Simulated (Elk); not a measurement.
A metal with nuclear charge 78.47 (Pt–Au)

The nuclei carry fractional charges, and the cell as many electrons: an alchemical model of alloying.

Elk 11.2.3 (with local patches), all-electron APW+lo, PBE, scalar-relativistic bands, R·Kmax = 7.5, lmax = 8, energies extrapolated to zero smearing, Fermi–Dirac smearing of 0.082 eV, spheres of 2.51 bohr, meshes bcc 17×17×17, fcc 16×16×16, hcp 15×15×8; all structures at 16.74 Å³/atom, hcp at c/a = 1.62. For eight real non-magnetic metals such differences agreed with a second LAPW code within 2 meV/atom on the same meshes, but the meshes themselves leave up to 10 meV/atom. N(EF) comes from the interpolated density of states. The volume was set, not relaxed.

(1) Which structure is lowest at this volume?

## Answers

(1) fcc, 45 meV/atom below bcc:

| structure | E − E(bcc, no spin) (meV/atom) | N(EF), interpolated DOS (states/eV/atom) |
| --- | --- | --- |
| bcc | 0.0 | 0.75 |
| fcc | -44.7 | 0.96 |
| hcp | 7.9 | 1.17 |

Time and hardware: 3 timed runs behind this took 28 to 64 s of wall time each, on one thread of Arm Neoverse V1. Launch command: `OMP_NUM_THREADS=1 elk`. The hosts were shared with other jobs.
